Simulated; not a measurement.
Theory: DFT PBE, scalar-relativistic, plane waves, PAW. All cells share a 420 eV cutoff and Γ-centred k meshes spaced at most about 0.3 Å⁻¹ (about 0.25 or finer for metals, 2π included). Spin is collinear.

All energies are static (0 K, no zero-point motion).

Task: Which of these relaxed structures of CoSi4Ru3 is the lowest in energy?
A.
(parallel moments up to 0.7 μB)
```cif
data_structure
_symmetry_space_group_name_H-M 'P4/mmm'
_symmetry_Int_Tables_number 123
_cell_length_a 4.1246
_cell_length_b 4.1246
_cell_length_c 5.7983
_cell_angle_alpha 90.000
_cell_angle_beta 90.000
_cell_angle_gamma 90.000
_cell_volume 98.64
loop_
_atom_site_label
_atom_site_type_symbol
_atom_site_symmetry_multiplicity
_atom_site_Wyckoff_symbol
_atom_site_fract_x
_atom_site_fract_y
_atom_site_fract_z
_atom_site_occupancy
Si1 Si 4 i 0.00000 0.50000 0.24537 1
Co1 Co 1 c 0.50000 0.50000 0.00000 1
Ru1 Ru 1 b 0.00000 0.00000 0.50000 1
Ru2 Ru 1 d 0.50000 0.50000 0.50000 1
Ru3 Ru 1 a 0.00000 0.00000 0.00000 1
```

B.
(parallel moments up to 0.6 μB)
```cif
data_structure
_symmetry_space_group_name_H-M 'P4/mmm'
_symmetry_Int_Tables_number 123
_cell_length_a 5.7952
_cell_length_b 5.7952
_cell_length_c 2.9241
_cell_angle_alpha 90.000
_cell_angle_beta 90.000
_cell_angle_gamma 90.000
_cell_volume 98.20
loop_
_atom_site_label
_atom_site_type_symbol
_atom_site_symmetry_multiplicity
_atom_site_Wyckoff_symbol
_atom_site_fract_x
_atom_site_fract_y
_atom_site_fract_z
_atom_site_occupancy
Si1 Si 4 k 0.74464 0.74464 0.50000 1
Co1 Co 1 c 0.50000 0.50000 0.00000 1
Ru1 Ru 1 a 0.00000 0.00000 0.00000 1
Ru2 Ru 2 f 0.00000 0.50000 0.00000 1
```

Result: B. The other, A, lies 14 meV/atom higher. Forms: B P4/mmm; A P4/mmm. Counting Si atoms around Co and Ru (those within 1.25 times the shortest such distance or 1.15 times the sum of covalent radii, 1.27 where that leaves under three): B has Co 8, Ru 8; A has Co 8, Ru 8. Both come from invented guesses. Shaken at random and relaxed again, B came back. The lowest form computed isn't among them: it has space group P4/mmm (No. 123), 12.2 Å³/atom and lies 24 meV/atom below the best shown.

For metals, differences of a few meV/atom aren't resolved. Another magnetic order may lie lower. Cells without such a test can be saddle points. Some structure types and database cells were kept out of the candidates from the start, so a known form may be missing.
